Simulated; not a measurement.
## Polymorphs of Y3AlN4

Method: DFT PBE, scalar-relativistic, plane waves, PAW. All cells share a 420 eV cutoff and Γ-centred k meshes spaced at most about 0.3 Å⁻¹ (about 0.25 or finer for metals, 2π included). No spin polarisation.

The zero of energy is the elements' standard structures at the same level (N₂ as a molecule); no fitted shifts are applied.

Temperature and zero-point effects are left out. The comparison covers the computed candidates alone. Kohn–Sham gaps at this level usually fall short of measured ones.

Invented guesses were relaxed alike, and ends that match in structure were merged. ΔE counts from the first row. Coordination counts N atoms around Al and Y (those within 1.25 times the shortest such distance or 1.15 times the sum of covalent radii, 1.27 where that leaves under three; a plus sign parts nearer from farther groups; the shortest distance is added where it exceeds 1.18 times the sum of covalent radii; a slash parts the counts of unlike sites). The ends were matched against large subsets of the Crystallography Open Database and the Materials Project, so a missing match doesn't prove that a structure is unreported.

| # | reached from | type and space group | atoms | Å³/atom | coordination | ΔE (meV/atom) | gap on mesh (eV) | in databases |
| --- | --- | --- | --- | --- | --- | --- | --- | --- |
| 1 | a relaxed cell, shaken at random and relaxed again | Pm (No. 6) | 8 | 14.2 | Y 6, Al 3 | 0 | 0.97 | no match |
| 2 | a relaxed cell, shaken at random and relaxed again | Fmm2 (No. 42) | 8 | 13.9 | Y 6, Al 2+2 | 6 | 0.98 | no match |
| 3 | Y and Al ordered on rock salt sites | Pmmm (No. 47) | 8 | 13.4 | Y 6, Al 6 | 50 | 0.43 | no match |
| 4 | Y and Al ordered on rock salt sites | P4/mmm (No. 123) | 8 | 13.6 | Y 1+5/6, Al 2+4 | 51 | 0.28 | no match |
| 5 | Y and Al ordered on rock salt sites | Cmmm (No. 65) | 8 | 13.4 | Y 6, Al 4+2 | 52 | 0.47 | no match |
| 6 | Y and Al ordered on rock salt sites | I4/mmm (No. 139) | 8 | 13.5 | Y 6, Al 2+4 | 70 | 0.48 | no match |
| 7 | Y and Al ordered on rock salt sites | Pm-3m (No. 221) | 8 | 13.7 | Y 6, Al 6 from 2.4 Å | 110 | 0.00 | no match |
| 8 | Y and Al ordered on zinc blende sites | P-43m (No. 215) | 8 | 16.2 | Y 4, Al 4 | 130 | 0.70 | no match |

The lowest: Space group Pm (No. 6), monoclinic, a = 3.422 Å, b = 6.684 Å, c = 4.953 Å, β = 91.4°. Y on a site of symmetry 1 is surrounded by 5 N at 2.35–2.46 Å, 1 N at 2.62 Å, 1 Al at 3.00 Å, 6 Y at 3.27–3.42 Å and 1 Al at 3.34 Å; Y on a site of symmetry m is surrounded by 6 N at 2.37–2.54 Å; Al is surrounded by 3 N at 1.89–1.90 Å, 2 Y at 3.00 Å, 2 N at 3.02 Å, 1 N at 3.20 Å, 4 Y at 3.34–3.43 Å, 2 Al at 3.42 Å and 1 N at 3.43 Å; N on a site of symmetry m is surrounded by 6 Y at 2.37–2.54 Å; around N on a site of symmetry 1 lie 1 Al at 1.90 Å and 4 Y at 2.35–2.62 Å; 1 more site not described. Its energy over the elements is −1.399 eV/atom. It lies below the elements, which doesn't yet make it stable against other compounds or structures. An observed structure of this formula, if there is one, may be missing.

```cif
data_structure
_symmetry_space_group_name_H-M 'P 1'
_symmetry_Int_Tables_number 1
_cell_length_a 3.4223
_cell_length_b 6.6838
_cell_length_c 4.9532
_cell_angle_alpha 90.000
_cell_angle_beta 91.434
_cell_angle_gamma 90.000
_cell_volume 113.27
loop_
_atom_site_label
_atom_site_type_symbol
_atom_site_fract_x
_atom_site_fract_y
_atom_site_fract_z
_atom_site_occupancy
Y1 Y 0.49676 0.74456 0.48647 1
Y2 Y 0.96416 0.00000 0.99011 1
Y3 Y 0.49676 0.25544 0.48647 1
Al1 Al 0.17345 0.50000 0.93729 1
N1 N 0.97856 0.00000 0.50356 1
N2 N 0.44093 0.25615 0.01326 1
N3 N 0.00850 0.50000 0.56957 1
N4 N 0.44093 0.74386 0.01326 1
```

The second: Space group Fmm2 (No. 42), orthorhombic, a = 6.959 Å, b = 9.130 Å, c = 6.984 Å. Y on a site of symmetry 2 has 4 N at 2.31–2.39 Å, 2 N at 2.55 Å and 2 Al at 3.21 Å; Y on a site of symmetry mm2 has 4 N at 2.37–2.44 Å, 2 N at 2.61 Å and 1 Al at 3.17 Å; Al is surrounded by 2 N at 1.92 Å, 2 N at 2.17 Å, 2 N at 3.07 Å and 5 Y at 3.17–3.21 Å; N on its first site has 1 Al at 1.92 Å, 3 Y at 2.31–2.37 Å and 1 Y at 2.61 Å; 1 more site not described. Counting N atoms around Al and Y, the first has Y 6, Al 3 and the second has Y 6, Al 2+2. Shaken at random and relaxed again, row 3 falls into row 1, 50 meV/atom lower, so it is a saddle point or a shallow minimum. Shaken at random and relaxed again, row 6 falls into row 2, 63 meV/atom lower, so it is a saddle point or a shallow minimum. Cells without such a test can be saddle points. Some candidate types were left out of the draw beforehand, so a known form may be missing.
